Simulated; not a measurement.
An input:

```yaml
crystal:
  lattice:
    - [0.0, 3.461849385, 3.461849385]
    - [3.461849385, 0.0, 3.461849385]
    - [3.461849385, 3.461849385, 0.0]
  atoms:
    - { symbol: Tl, position: [0.125, 0.125, 0.125] }
    - { symbol: Tl, position: [0.875, 0.875, 0.875] }
hamiltonian:
  xc: lda
  pseudopotentials:
    kind: paw
    paw:
      Tl: "pseudopotentials/Tl.paw"
basis:
  ecutwfc: 420
  fft_grid_basis: typed
kpoints:
  mp_grid: { grid: [9, 9, 9], shift: [0, 0, 0] }
magnetization:
  spin_polarized: false
scf:
  occupations: { method: fermi_dirac, width: 0.1 }
  lower_state_search: "off"
output:
  stress: true
  write_density: true
  write_potential: true
  elf: true
  volumetric_format: npy
```

Terminal output

```
Warning: the record states the generating functional pbe (its physics header spells it `PBE`), which answers neither for hamiltonian.xc's functional nor for the lda family's — results may be inconsistent (PPs are generated against a specific XC)
Engine: dft, aarch64-unknown-linux-gnu
Pseudopotentials: kind: paw
Pseudopotential: Tl, paw, valence charge 13, recommended cutoff 420 eV (normal) 
Functional definition: SPW92
  exchange = slater_x
  correlation = pw_c
Crystal: 2 atoms, lattice volume = 82.976 Å³
Basis set: ecut = 420 eV, 1639 PW (Γ)
Bands: 17, of which v1, the nominal top of the filled ones, is band 13 counted from 1 (12 counted from 0)
Symmetry: 48 space group operations
Space group: Fd-3m (ITA 227), of the structure as read, at distance tolerance 4.4e-5 Å
k-points: 35 of 729
Non-local potential: Tl, projectors of the file, l = 0: 2, l = 1: 2, l = 2: 2, l = 3: 1
PAW form: soft (Blöchl's): semilocal exchange-correlation on the pseudo side does not see the compensation charge
PAW frozen core: Tl, regenerated for the run's functional, and the local potential with it (the file was generated under x = pbe(κ = 0.804, μ = 0.2195149727645171), c = pbe(β = 0.06672455060314922))
PAW one-centre angular grid: Tl, 590 points (default); XC on 64 Gauss nodes
Initial density: superposition of atomic densities (neutral atoms: chi_scale 0, normalization atom), corrected by the library's trained network
Initial wavefunctions: pseudopotential atomic-orbital guess
Functional: x = slater, c = lda
SCF iter   1: F=—  HF=-22292.282122 eV  |F-HF|=—  |Δ(HF+E_count)|=         —  Δρ=4.47e-3  dr2=1.51e-2  ethr=1.77e-3  ⟨swp⟩=5.7  Hψ=2996  notcnv=0
SCF iter   2: F=—  HF=-22292.279729 eV  |F-HF|=—  |Δ(HF+E_count)|=   2.39e-3  Δρ=3.27e-3  dr2=7.50e-3  ethr=5.81e-5  ⟨swp⟩=2.0  Hψ=1391  notcnv=0
SCF iter   3: F=—  HF=-22292.276418 eV  |F-HF|=—  |Δ(HF+E_count)|=   3.31e-3  Δρ=3.56e-4  dr2=2.03e-4  ethr=2.88e-5  ⟨swp⟩=2.1  Hψ=1019  notcnv=0
SCF iter   4: F=—  HF=-22292.276388 eV  |F-HF|=—  |Δ(HF+E_count)|=   2.96e-5  Δρ=7.87e-5  dr2=6.74e-6  ethr=7.82e-7  ⟨swp⟩=2.9  Hψ=1056  notcnv=0
SCF iter   5: F=—  HF=-22292.276391 eV  |F-HF|=—  |Δ(HF+E_count)|=   2.90e-6  Δρ=1.20e-5  dr2=9.35e-8  ethr=2.59e-8  ⟨swp⟩=2.6  Hψ=1060  notcnv=0
SCF iter   6: F=-22292.276391 eV  HF=-22292.276391 eV  |F-HF|=6.55e-10  |Δ(HF+E_count)|=   9.23e-9  Δρ=1.03e-6  dr2=7.31e-10  ethr=3.59e-10  ⟨swp⟩=6.1  Hψ=3733  notcnv=0
SCF 1 converged in 6 iterations: F = -22292.276391 eV  dr2 = 7.31e-10
SCF converged after 6 iterations
Free energy (F): -22292.276391 eV
Harris-Foulkes:  -22292.276391 eV  (|F-HF|=6.55e-10)
Internal energy: -22292.217544 eV  (E = F + TS)
E sigma→0 (E₀):  -22292.246968 eV
Entropy (-TS):   -0.058847 eV (-29.424 meV/atom)
Fermi energy:    5.472508 eV
--- Per-component energies (eV) ---
  E_band       = -110.725617
  E_kinetic    = 666.020924
  E_local      = -2444.189857  (includes V_loc(G=0)·N_el)
  E_nonlocal   = 642.624256
  E_hartree    = 929.798346
  E_xc         = -456.009292
  E_vxc        = -283.850684  (∫ρ·V_xc dr)
  E_paw        = -19736.828302  (= ΣΔE_a)
  E_vpaw       = -550.927773  (= ΣTr[D̂ρ^β])
  E_aug_tail   = 0.000066  (compensation charges beyond the density's cutoff)
  E_ewald      = -1893.350565
  E_core_change = -0.283122  (= ΣΔE_core)
  E_smearing   = -0.058847  (= −TS)
  E_closure    = -0.000000  (closes the sum)
  Σ components = -22292.276391   (vs F -22292.276391, Δ=0.00e0)
--- Stress (GPa, compression-positive) ---
       -1.462174       0.000000      -0.000000
       -0.000000      -1.462174       0.000000
       -0.000000       0.000000      -1.462174
  P = ⅓ Tr σ = -1.4622 GPa (-14.622 kbar)
--- Band table (eV; the first three rows and the last of 35) ---
  k-point 0: bands = ["-6.3230", "-6.3230", "-6.3230", "-6.2364", "-6.2364", "-5.6331", "-5.6331", "-5.6331", "-5.5382", "-5.5382", "-3.4592", "4.5042", "7.8605", "7.8605", "7.8605", "9.5370", "9.5370"]
  k-point 1: bands = ["-6.3436", "-6.3436", "-6.3214", "-6.2068", "-6.2068", "-5.6522", "-5.6510", "-5.6510", "-5.5243", "-5.5243", "-3.3356", "4.0152", "7.5086", "7.5909", "7.5909", "9.7167", "9.8468"]
  k-point 2: bands = ["-6.3691", "-6.3691", "-6.3175", "-6.1612", "-6.1612", "-5.6981", "-5.6792", "-5.6792", "-5.5036", "-5.5036", "-2.9817", "2.9114", "6.9457", "7.1299", "7.1299", "10.3297", "10.3297"]
  k-point 34: bands = ["-6.4528", "-6.4420", "-6.1669", "-6.0692", "-5.9698", "-5.8814", "-5.8681", "-5.7935", "-5.4108", "-5.3992", "-0.8945", "-0.0759", "4.3814", "4.8737", "9.6699", "9.9917", "10.8547"]
```

Timing: the run behind this (2 atoms in its input) took 3.2 s of wall time on 2 threads (processor not recorded). The program was a development build.
